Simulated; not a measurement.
## Two states of VO

```xyz
4
Lattice="4.4016 2.2008 2.2008 2.2008 4.4016 2.2008 2.2008 2.2008 4.4016" Properties=species:S:1:pos:R:3 pbc="T T T"
V     0.0000    0.0000    0.0000
V     4.4016    4.4016    4.4016
O     2.2008    2.2008    2.2008
O     6.6024    6.6024    6.6024
```

Single point with PBE, with U_eff = 1.97 eV on V d (all-electron-ortho-atomic projectors). Cutoff 420 eV, PAW datasets, 7×7×7 Γ-centred k mesh, fermi-dirac filling (width 0.1 eV).

State A: V1 up, V2 up (collinear spin). State B: V1 up, V2 down (collinear spin).

Question: Compare the two self-consistent states.

Answer: State B is lower by 128.9 meV an atom at zero smearing; in free energy at this smearing B lies -128.2 meV an atom from A.

```csv
state,free energy (meV/atom),largest moment in a small sphere (μB),net moment (μB/cell),gap on mesh (eV),pressure (GPa),largest force (eV/Å)
A,128.2,2.30,5.99,0.60,3.4,0.00
B,0.0,2.24,0.00,1.45,-2.5,0.00
```

Origin: a known structure type with other elements, at an estimated volume, so it need not be a known compound. Caveats: an odd or shifted mesh can miss the band edges, so this level's true gap may be smaller.

Of two timed runs behind this (inputs of 4 atoms), the shorter took 29 s of wall time and the longer 33 s, on one thread (processor not recorded). The program was a development build.
